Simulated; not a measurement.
# AlSb: relativity, spin-orbit coupling and the nucleus

Program: an electronic-structure code. Level of theory: DFT, at the level named in each step. These are calculated values, not measurements.

### 1 The starting structure

Symmetry: F-43m, No. 216, cubic system. Conventional cell: a = 6.126 Å, b = 6.126 Å, c = 6.126 Å, α = 90.00°, β = 90.00°, γ = 90.00°. Al (site symmetry -43m) has 4 Sb at 2.65 Å as nearest neighbours. Sb (site symmetry -43m) has 4 Al at 2.65 Å as nearest neighbours.

Structure file:

```
CELL_PARAMETERS angstrom
0.00000 3.06300 3.06300
3.06300 0.00000 3.06300
3.06300 3.06300 0.00000
ATOMIC_POSITIONS crystal
Al 0.75000 0.75000 0.75000
Sb 0.00000 0.00000 0.00000
```

The cell comes from a crystallographic database entry that wasn't checked; take it as a given geometry, which may be far from equilibrium.

Atoms are numbered in the order of the input: Al1, Sb2.

### 2 No relativity, r²SCAN, LAPW

File input.yaml:

```yaml
crystal:
  lattice:
    - [0.0, 3.063, 3.063]
    - [3.063, 0.0, 3.063]
    - [3.063, 3.063, 0.0]
  atoms:
    - { symbol: Al, position: [0.75, 0.75, 0.75] }
    - { symbol: Sb, position: [0.0, 0.0, 0.0] }
kpoints:
  mp_grid: { grid: [9, 9, 9] }
  band_path:
    path:
      - [0.0, 0.0, 0.0]
      - [-0.5, -0.5, 0.0]
      - [-0.375, -0.375, 0.25]
      - [-0.375, 0.0, 0.375]
      - [0.0, 0.0, 0.0]
      - [0.0, 0.0, 0.5]
      - [-0.5, -0.25, 0.25]
      - [-0.5, -0.5, 0.0]
    npoints: 5
scf:
  occupations: { method: fermi_dirac, width: 0.05 }
hamiltonian:
  xc: r2scan
  pseudopotentials:
    kind: all_electron
    lapw: { basis_error: 0.00025 }
    relativity: none
output:
  forces: true
  stress: true
  eigenvalues: true
```

Run with:

```sh
> dft run input.yaml --threads 1 --pin off --max-ram 2048MiB --backend cpu --events-out ev --progress --plain --runs-dir out
```

**Question.** How long does this run take on 1 thread of Arm Neoverse V2, shared host, and how much memory does it need?

About 21 s, with a peak of 0.37 GiB.
